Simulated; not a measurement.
Computed with an electronic-structure code, DFT PBE, scalar-relativistic, plane waves, PAW. All cells share a 420 eV cutoff and Γ-centred k meshes spaced at most about 0.3 Å⁻¹ (about 0.25 or finer for metals, 2π included). No spin polarisation.

Temperature and zero-point effects are left out.

**Question.** Which of these relaxed structures of Cd2I3 is the lowest in energy?
A.

Space group P-6m2 (No. 187). a = 5.121 Å, b = 5.121 Å, c = 9.560 Å, α = 90.00°, β = 90.00°, γ = 120.00°
```json
{"atom": "Cd", "site": "1a", "symmetry": "-6m2", "x": "0.0000", "y": "0.0000", "z": "0.0000"}
{"atom": "Cd", "site": "1f", "symmetry": "-6m2", "x": "0.6667", "y": "0.3333", "z": "0.5000"}
{"atom": "I", "site": "1b", "symmetry": "-6m2", "x": "0.0000", "y": "0.0000", "z": "0.5000"}
{"atom": "I", "site": "2i", "symmetry": "3m.", "x": "0.6667", "y": "0.3333", "z": "0.1935"}
```

B.

Space group P-3m1 (No. 164). a = 4.441 Å, b = 4.441 Å, c = 11.286 Å, α = 90.00°, β = 90.00°, γ = 120.00°
| atom | site | symmetry | x | y | z |
| --- | --- | --- | --- | --- | --- |
| Cd | 2d | 3m. | 0.3333 | 0.6667 | 0.1750 |
| I | 2d | 3m. | 0.3333 | 0.6667 | 0.6819 |
| I | 1a | -3m. | 0.0000 | 0.0000 | 0.0000 |

C.

Space group Pmmm (No. 47). a = 5.718 Å, b = 5.913 Å, c = 8.311 Å, α = 90.00°, β = 90.00°, γ = 90.00°
```tsv
atom	site	symmetry	x	y	z
Cd	1h	mmm	0.5000	0.5000	0.5000
Cd	1g	mmm	0.0000	0.5000	0.5000
I	1c	mmm	0.0000	0.0000	0.5000
I	1e	mmm	0.0000	0.5000	0.0000
I	1a	mmm	0.0000	0.0000	0.0000
```

D.

Space group P4/mmm (No. 123). a = 6.085 Å, b = 6.085 Å, c = 6.103 Å, α = 90.00°, β = 90.00°, γ = 90.00°
| atom | site | symmetry | x | y | z |
| --- | --- | --- | --- | --- | --- |
| Cd | 2f | mmm. | 0.0000 | 0.5000 | 0.0000 |
| I | 1b | 4/mmm | 0.0000 | 0.0000 | 0.5000 |
| I | 1d | 4/mmm | 0.5000 | 0.5000 | 0.5000 |
| I | 1a | 4/mmm | 0.0000 | 0.0000 | 0.0000 |

E.

Space group R32:H (No. 155). a = 7.369 Å, b = 7.369 Å, c = 12.032 Å, α = 90.00°, β = 90.00°, γ = 120.00°
```tsv
atom	site	symmetry	x	y	z
Cd	6c	3.	0.3333	0.6667	0.9955
I	9e	.2	0.3333	0.3395	0.1667
```

**Answer.** B. The next of these, E, lies 92 meV/atom higher. Counting I atoms around Cd (those within 1.25 times the shortest such distance or 1.15 times the sum of covalent radii; a plus sign parts nearer from farther groups; the shortest distance is added where it exceeds 1.18 times the sum of covalent radii; a slash parts the counts of unlike sites): B has Cd 6; E has Cd 6; A has Cd 5/6 from 3.5 Å; C has Cd 2/4+4 from 4.1 Å; D has Cd 2. C holds I–I chains (shortest 2.96 Å); D holds I–I chains (shortest 3.05 Å) (bonds between like non-metal atoms; other contacts aren't counted). All come from invented guesses.

Weakly bound directions are ill-defined at this level, which has no dispersion term (P-3m1, Pmmm), and this can change margins and order among such cells. Spin–orbit coupling, which can matter for I, is left out. In P-3m1, R32, P-6m2, Pmmm, P4/mmm an odd number of electrons in the primitive cell allows no gap without spin; a larger cell or a magnetic state could open one. Cells relaxed within their symmetry can be saddle points. Some types were kept out of the candidates beforehand, so the set may lack a known form.
